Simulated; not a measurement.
**A plane-wave run on Al2CdS4**

Input file of the program:

```yaml
crystal:
  lattice:
    - [0.0, 5.531101, 0.0]
    - [5.531101, 0.0, 0.0]
    - [2.765551, 2.765551, -5.203576]
  atoms:
    - { symbol: Al, position: [0.75, 0.25, 0.5] }
    - { symbol: Cd, position: [0.0, 0.0, 0.0] }
    - { symbol: S, position: [0.403, 0.413, 0.724] }
    - { symbol: S, position: [0.587, 0.127, 0.276] }
    - { symbol: S, position: [0.873, 0.863, 0.724] }
    - { symbol: S, position: [0.137, 0.597, 0.276] }
    - { symbol: Al, position: [0.5, 0.5, 0.0] }
  symmetry: { tolerance: 0.0003 }
kpoints:
  mp_grid: { grid: [5, 5, 5], shift: [0, 0, 0] }
  band_path:
    path:
      - [0.0, 0.0, 0.0]
      - [0.5, -0.5, 0.0]
      - [0.5, -0.5, 0.25]
      - [0.0, -0.5, 0.0]
      - [0.0, 0.0, 0.0]
      - [0.0, 0.0, 0.5]
      - [0.0, -0.35876921, 0.32061539]
      - [0.0, -0.64123079, -0.32061539]
      - [0.0, 0.0, 0.0]
      - [0.5, -0.5, 0.0]
      - [0.35876921, -0.64123079, -0.14123079]
    npoints: 6
magnetization:
  spin_polarized: false
scf:
  occupations: { method: fermi_dirac }
  lower_state_search: "off"
  max_iter: 200
hamiltonian:
  pseudopotentials: { kind: paw }
  xc: pbe
basis:
  ecutwfc: 420
  fft_grid_basis: typed
output:
  forces: true
  stress: true
  eigenvalues: true
  bader: true
  populations: true
  elf: true
  write_potential: true
  volumetric_format: npy
  dos:
    e_range: [-12, 8]
    de: 0.05
    projected: { site_lists: { Al: [Al], Cd: [Cd], S: [S] } }
checkpoint:
  read: saved_state
```

The run starts from an earlier solution of this cell. 

Parts of the output:

```
Pseudopotentials: kind: paw
Pseudopotential: Al, paw, valence charge 3, recommended cutoff 420 eV (normal), Al.paw
Pseudopotential: Cd, paw, valence charge 20, recommended cutoff 420 eV (normal), Cd.paw
Pseudopotential: S, paw, valence charge 6, recommended cutoff 420 eV (normal), S.paw
Functional definition: PBE
  exchange = pbe_x(kappa = kappa, mu = beta*pi^2/3)
  correlation = pbe_c(beta = beta)
Crystal: 7 atoms, lattice volume = 159.193 Å³
Basis set: ecut = 420 eV, 3097 PW (Γ), exchange–correlation on 80×80×90 points (8 copies of the dense FFT grid, shifted against one another)
Bands: 32, of which v1, the nominal top of the filled ones, is band 25 counted from 1 (24 counted from 0)
Symmetry: 4 space group operations
Space group: I-4 (ITA 82), of the structure as read, at distance tolerance 1.6e-3 Å
k-points: 21 of 125 (time reversal used)
Initial density: read from a saved state, or passed on in memory by an earlier SCF of this step, an earlier step, the calling program or the single point that the run made first
Functional: x = pbe(κ = 0.804, μ = 0.2195), c = pbe(β = 0.0667)
SCF iter   1: F=—  Δρ=3.35e-4  dr2=3.84e-4
SCF iter   2: F=—  Δρ=1.62e-4  dr2=9.44e-5
SCF iter   3: F=—  Δρ=4.84e-5  dr2=6.01e-6
SCF iter   4: F=—  Δρ=2.72e-5  dr2=1.01e-6
SCF iter   5: F=-12944.4812 eV  Δρ=5.83e-6  dr2=4.49e-8
Free energy (F): -12944.4812 eV
Harris-Foulkes:  -12944.4812 eV  (|F-HF|=1.03e-7)
Internal energy: -12944.4812 eV  (E = F + TS)
E sigma→0 (E₀):  -12944.4812 eV
Entropy (-TS):    0.0000 eV (-0.000 meV/atom)
Fermi energy:    5.9531 eV
--- Per-component energies (eV) ---
  E_band       = -565.1162
  E_kinetic    = 977.0410
  E_local      = -5246.9056  (includes V_loc(G=0)·N_el)
  E_nonlocal   = 167.1980
  E_hartree    = 2366.7993
  E_xc         = -644.2380
  E_vxc        = -628.6415  (∫ρ·V_xc dr)
  E_paw        = -7419.2865  (= ΣΔE_a)
  E_vpaw       = -567.4023  (= ΣTr[D̂ρ^β])
  E_aug_tail   = 0.0000  (compensation charges beyond the density's cutoff)
  E_ewald      = -3145.0894
  E_smearing   =  0.0000  (= −TS)
--- Forces (eV/Å), atoms counted from 1 ---
  atom   1  Al     0.0000     0.0000     0.0000
  atom   2  Cd     0.0000     0.0000     0.0000
  atom   3  S     -0.2147     0.4290    -0.1001
  atom   4  S      0.4290     0.2147     0.1001
  atom   5  S      0.2147    -0.4290    -0.1001
  atom   6  S     -0.4290    -0.2147     0.1001
  atom   7  Al     0.0000     0.0000     0.0000
--- Stress (GPa, compression-positive) ---
       -0.9820       0.0000       0.0000
        0.0000      -0.9820       0.0000
        0.0000       0.0000      -1.1319
  P = ⅓ Tr σ = -1.0320 GPa (-10.320 kbar)
--- Löwdin populations: 7 sites ---
  site symbol       q [e]
     0     Al      2.4571
     1     Cd     18.7049
     2      S      6.4926
     3      S      6.4926
     4      S      6.4926
     5      S      6.4926
     6     Al      2.4346
  spilling = 0.0087 (of n_electrons = 50.0000)
--- Bader charges: 7 sites ---
  site symbol  charge [e]  shift [e]
     0     Al      2.2268     0.0001
     1     Cd      0.8574     0.0034
     2      S     -1.3307     0.0008
     3      S     -1.3307     0.0008
     4      S     -1.3307     0.0008
     5      S     -1.3307     0.0008
     6     Al      2.2387     0.0001
```

Origin: a known structure type with other elements, at an estimated volume, so it need not be a known compound.

The run behind this (7 atoms in its input) needed 92 s (wall time) on one thread (processor not recorded). The program was a development build.
